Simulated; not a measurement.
## Least gap on mesh and path from r2SCAN to PBE

Results calculated with an electronic-structure code, not measured. Kohn-Sham band structure along a path of special k points, counted from the Fermi level; b1 is the highest level under it at the first point, a1 the next above; plane waves with PAW datasets, Gamma-centred k mesh.

Settings of every row: dispersion none; spin none; occupations gaussian; smearing width 0.02 eV; points per segment 10; every nth row 2; spin channel both.

Limits: no spin-orbit coupling, which shifts gaps with heavier elements (ZnBr2); cells from prototypes or lists of computed structures, which needn't be the stable phases (all rows).

Limits of some rows: xc potential rough in thin density (GaF3, ZnF2, BeF2).

Each row is one system, at the same atoms, with functional r2SCAN and with PBE. The wave cutoff is 500 eV in the first and 420 eV in the second. The rows are a selection: systems with far-off first values are left out.

| row | formula | space group | atoms in the cell | V (Å³/atom) | k mesh | r2SCAN (eV) | PBE (eV) |
| --- | --- | --- | --- | --- | --- | --- | --- |
| 1 | ZnBr2 | P2_1 (4) | 12 | 33.46 | 4x4x4 | 3.680 | 3.094 |
| 2 | AlH3 | P2_13 (198) | 16 | 9.16 | 4x4x4 | 3.953 | 3.408 |
| 3 | LiAlH4 | Pca2_1 (29) | 24 | 10.86 | 2x6x4 | 4.031 | 3.519 |
| 4 | GaF3 | Pmmm (47) | 12 | 15.10 | 6x4x4 | 4.838 | 3.916 |
| 5 | ZnF2 | P6_3/mmc (194) | 12 | 28.94 | 6x6x4 | 5.073 | 4.303 |
| 6 | LiBH4 | P1 (1) | 12 | 8.73 | 6x6x4 | 6.581 | 6.141 |
| 7 | ScF3 | P-31c (163) | 16 | 14.95 | 6x6x4 | 7.017 | 6.326 |
| 8 | LiF | Aem2 (39) | 12 | 10.99 | 4x6x6 | 7.904 | 7.241 |
| 9 | MgF2 | Pbcn (60) | 12 | 11.23 | 6x4x6 | 7.922 | ? |
| 10 | BeF2 | I-42m (121) | 12 | 14.50 | 6x6x6 | 8.798 | 7.928 |

Question: what least gap on mesh and path should MgF2 (row 9) have with PBE?

Worked estimate. Take the shift, the second value less the first: -0.586, -0.545, -0.512, -0.922, -0.770, -0.440, -0.691, -0.663, -0.870 eV in the shown rows, -0.6666 eV in the mean. Its slope on the first value, -0.0287, is under 2.5 standard errors, so the mean serves, with a standard deviation of 0.164 eV. The shift is -0.667 eV, which gives 7.922 − 0.667 = 7.255 eV.

The calculation gave 7.016 eV, a shift of -0.906. The estimate is 0.239 eV too high, within two standard deviations; taking the first value unchanged would miss by 0.906 eV.

Wall time of the runs with 12 to 24 atoms in the input: PBE single point (10 runs), 58 s to 10 min each; r2SCAN single point (10 runs), 1.7 to 17 min each. They ran on one thread of various Arm Neoverse and Intel Xeon processors. Launch command: `dft run input.yaml --threads 1 --pin off --max-ram 2560MiB --backend cpu --events-out ev --progress --plain --runs-dir out`. This isn't a like-for-like benchmark. The hosts were shared, and the program was a development build.
